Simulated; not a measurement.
Computed with DFT PBE, scalar-relativistic, plane waves, PAW. All cells share a 420 eV cutoff and Γ-centred k meshes spaced about 0.3 Å⁻¹ or finer (0.25 for metals, 2π included). No spin polarisation.

Temperature and zero-point effects are left out.

Two forms of Li₃ZrN₂ were relaxed alike.

A.

```
Li Zr N
1.0
     3.30854    0.00000    0.00000
    -1.65427    2.86528    0.00000
     0.00000    0.00000    5.73791
Li Zr N
3 1 2
Direct
  0.00000 0.00000 0.50000
  0.33333 0.66667 0.66468
  0.66667 0.33333 0.33532
  0.00000 0.00000 0.00000
  0.66667 0.33333 0.74999
  0.33333 0.66667 0.25001
```

B.

```
Li Zr N
1.0
     3.18136    0.00000    0.00000
    -1.59068    2.75514    0.00000
     0.00000    0.00000    9.96764
Li Zr N
3 1 2
Direct
  0.66667 0.33333 0.27582
  0.66667 0.33333 0.72418
  0.00000 0.00000 0.00000
  0.00000 0.00000 0.50000
  0.33333 0.66667 0.63030
  0.33333 0.66667 0.36970
```

Task: Which is lower in energy, and by how much?

Result: B is lower, by 20 meV/atom. A has space group P-3m1 (No. 164), 9.1 Å³/atom and no gap on its mesh; B has space group P-6m2 (No. 187), 14.6 Å³/atom and no gap. Counting N atoms around Li and Zr (those within 1.25 times the shortest such distance or 1.15 times the sum of covalent radii; a plus sign parts nearer from farther groups; the shortest distance is added where it is long for a bond; a slash parts the counts of unlike sites), A has Li 3+1/6 from 2.4 Å, Zr 6 and B has Li 3/6 from 4.1 Å, Zr 6. In A, Li on a site of symmetry -3m has 6 Li at 2.13 Å, 6 N at 2.39 Å and 2 Zr at 2.87 Å; Zr has 6 N at 2.39 Å, 8 Li at 2.71–2.87 Å and 6 Zr at 3.31 Å; N is surrounded by 3 Li at 1.97 Å, 4 Li at 2.38–2.39 Å and 3 Zr at 2.39 Å; 1 more site not described. In B, around Li on a site of symmetry 3m lie 3 N at 2.06 Å, 3 Zr at 2.89 Å and 9 Li at 3.18–3.31 Å; Zr has 6 N at 2.25 Å, 6 Li at 2.89 Å and 6 Zr at 3.18 Å; N has 3 Li at 2.06 Å, 3 Zr at 2.25 Å and 1 N at 2.60 Å; 1 more site not described. Both come from trial cells of a structure search, whose lowest cell (P4mm, 14.6 Å³/atom) lies 17 meV/atom below the lower of the two.

For metals, differences of a few meV/atom aren't resolved. Trial moments fell under 0.15 μB along the way in P-3m1 and P-6m2; another start might hold them. With atoms moved at random, A and B came back. Some structure types and database cells were kept out of the candidates from the start, so a known form may be missing.

Wall times with 6 atoms in the input, where recorded: PBE single point (2 runs), 10 to 13 s each; PBE cell relaxation (3 runs), 64 to 94 s each. They ran on one thread of Intel Xeon at 2.7 GHz. Launch command: `dft run input.yaml --threads 1 --pin off --max-ram 2560MiB --backend cpu --events-out ev --progress --plain --runs-dir out`. The times give a sense of scale, and aren't a controlled comparison. The hosts were shared, and the program was a development build.
